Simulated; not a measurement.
The calculation used DFT PBE, scalar-relativistic, plane waves, PAW. Settings: cutoff 420 eV, Γ-centred meshes spaced at most about 0.3 Å⁻¹, and about 0.25 Å⁻¹ or finer for metals (2π included), Gaussian smearing. No spin polarisation.

Temperature and zero-point effects are left out.

Question: Order these relaxed structures of Sn3Te2O by energy, lowest first, with the energy over the lowest of them.
A.

```
CELL_PARAMETERS angstrom
6.38753 0.00000 0.00000
-3.19376 5.53176 0.00000
0.00000 0.00000 5.55134
ATOMIC_POSITIONS crystal
Sn 0.50000 0.50000 0.50288
Sn 0.50000 0.00000 0.50288
Sn 0.00000 0.50000 0.50288
Te 0.66667 0.33333 0.08803
Te 0.33333 0.66667 0.08803
O 0.00000 0.00000 0.50894
```

B.

```
CELL_PARAMETERS angstrom
4.21806 0.00000 0.00000
-2.10903 3.65295 0.00000
0.00000 0.00000 10.29322
ATOMIC_POSITIONS crystal
Sn 0.33333 0.66667 0.88811
Sn 0.66667 0.33333 0.11189
Sn 0.00000 0.00000 0.50000
Te 0.66667 0.33333 0.69344
Te 0.33333 0.66667 0.30656
O 0.00000 0.00000 0.00000
```

Answer: B (0 meV/atom), A (643 meV/atom). Forms: B P-3m1; A P6mm. Both come from invented guesses. The lowest form computed isn't among them: it has space group P4/nmm (No. 129), 32.3 Å³/atom and lies 137 meV/atom below the best shown.

No dispersion correction is applied, so the spacing and binding between layers, chains or molecules are poorly described (P6mm), and this can change margins and order among such cells. Spin–orbit coupling, which can matter for Te, is left out. O stands nearly free of neighbours here, and without spin polarisation the energy of such atoms comes out too high. Cells relaxed within their symmetry can be saddle points. Some candidate types were left out of the draw beforehand, so a known form may be missing.
